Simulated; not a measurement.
Method: DFT PBE, scalar-relativistic, plane waves, PAW. All cells share a 420 eV cutoff and Γ-centred k meshes spaced about 0.3 Å⁻¹ or finer (0.25 for metals, 2π included). No spin polarisation.

These are static total energies at zero pressure.

Compare these two cells of LaNbO, each relaxed at this level.

A.

```cif
data_structure
_symmetry_space_group_name_H-M 'P4/mmm'
_symmetry_Int_Tables_number 123
_cell_length_a 3.6857
_cell_length_b 3.6857
_cell_length_c 4.1584
_cell_angle_alpha 90.000
_cell_angle_beta 90.000
_cell_angle_gamma 90.000
_cell_volume 56.49
loop_
_atom_site_label
_atom_site_type_symbol
_atom_site_symmetry_multiplicity
_atom_site_Wyckoff_symbol
_atom_site_fract_x
_atom_site_fract_y
_atom_site_fract_z
_atom_site_occupancy
La1 La 1 d 0.50000 0.50000 0.50000 1
Nb1 Nb 1 a 0.00000 0.00000 0.00000 1
O1 O 1 b 0.00000 0.00000 0.50000 1
```

B.

```cif
data_structure
_symmetry_space_group_name_H-M 'P4/nmm:1'
_symmetry_Int_Tables_number 129
_cell_length_a 3.8370
_cell_length_b 3.8370
_cell_length_c 8.9155
_cell_angle_alpha 90.000
_cell_angle_beta 90.000
_cell_angle_gamma 90.000
_cell_volume 131.26
loop_
_atom_site_label
_atom_site_type_symbol
_atom_site_symmetry_multiplicity
_atom_site_Wyckoff_symbol
_atom_site_fract_x
_atom_site_fract_y
_atom_site_fract_z
_atom_site_occupancy
La1 La 2 c 0.50000 0.00000 0.85111 1
Nb1 Nb 2 c 0.00000 0.50000 0.54751 1
O1 O 2 a 0.50000 0.50000 0.00000 1
```

Task: Which is lower in energy, and by how much?

Result: They are level within the accuracy (under 1 meV/atom apart). A has space group P4/mmm (No. 123), 18.8 Å³/atom and no gap on its mesh; B has space group P4/nmm (No. 129), 21.9 Å³/atom and no gap. Counting O atoms around La and Nb (those within 1.25 times the shortest such distance or 1.15 times the sum of covalent radii, 1.27 where that leaves under three; a plus sign parts nearer from farther groups; the shortest distance is added where it exceeds 1.18 times the sum of covalent radii), A has La 4, Nb 2 and B has La 4, Nb 4+4 from 4.5 Å. In A, around La lie 4 O at 2.61 Å, 8 Nb at 3.33 Å, 4 La at 3.69 Å and 2 La at 4.16 Å; around Nb lie 2 O at 2.08 Å, 8 La at 3.33 Å and 4 Nb at 3.69 Å; around O lie 2 Nb at 2.08 Å and 4 La at 2.61 Å. In B, around La lie 4 O at 2.33 Å, 1 Nb at 3.55 Å, 8 La at 3.80–3.84 Å and 4 Nb at 3.83 Å; Nb has 4 Nb at 2.84 Å, 1 La at 3.55 Å, 4 La at 3.83 Å and 4 Nb at 3.84 Å; O is surrounded by 4 La at 2.33 Å and 4 O at 2.71 Å. Both come from trial cells of a structure search, whose lowest cell (P4/nmm, 18.2 Å³/atom) lies 272 meV/atom below the lower of the two.

The k mesh leaves some 4 meV/atom of noise in the energy of each metallic cell. A magnetic state wasn't ruled out in cells without spin, among them P4/mmm, P4/nmm. Cells relaxed within their symmetry can be saddle points. Some structure types and database cells were kept out of the candidates from the start, so a known form may be missing.

Cost: 3 of the runs behind this (PBE cell relaxation; inputs of 3 to 6 atoms) took 45 s to 2 min of wall time each, on one thread of Arm Neoverse V1. Launch command: `dft run input.yaml --threads 1 --pin off --max-ram 2560MiB --backend cpu --events-out ev --progress --plain --runs-dir out`. The hosts were shared, so the times are rough. The program was a development build.
